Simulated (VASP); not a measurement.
# Fe: single point with BLYP

Crystal: Fe.

```
CELL_PARAMETERS angstrom
0.00000 2.53595 2.53595
2.53595 0.00000 2.53595
2.53595 2.53595 0.00000
ATOMIC_POSITIONS crystal
Fe 0.12500 0.12500 0.12500
Fe 0.87500 0.87500 0.87500
```

This isn't the form of Fe at room conditions, which is bcc.

- Program: VASP 6.6.1
- Task: single point
- Functional: BLYP
- Potentials or basis: VASP PAW PBE potentials, release 64 (Fe)
- Cutoff: 520 eV
- k mesh: 12 × 12 × 12
- Occupations: fermi-dirac, width 0.1 eV
- Spin: no spin polarisation
- Dipole correction: no
- Further INCAR settings: ALGO = Normal; EDIFF = 1e-07; NBANDS = 15

```yaml
Pressure: -9.3 GPa
Band_gap_on_the_k_mesh: none (metal or under the smearing width)
```

Levels at points of the mesh, in eV from the Fermi level:
| k point | band 6 | band 7 | band 8 | band 9 | band 10 | band 11 |
| --- | --- | --- | --- | --- | --- | --- |
| (0.00, 0.00, 0.00) | -2.14 | -0.36 | -0.36 | -0.36 | 1.01 | 1.01 |
| (0.50, 0.00, 0.00) | -2.14 | -0.81 | 0.12 | 0.12 | 0.80 | 0.80 |
| (0.50, 0.50, 0.00) | -1.33 | -0.63 | -0.63 | 0.98 | 0.98 | 2.45 |

It took 47 s on 1 thread of Intel(R) Xeon(R) Platinum 8375C CPU @ 2.90GHz (Ice Lake), on a shared host, peak memory 0.17 GiB.

Caveat: the PAW data sets were made with another functional, which shifts forces and pressure a little; the run has no spin polarisation. Spin polarisation is off, so any magnetic state and its effect on volume and gap are missing.
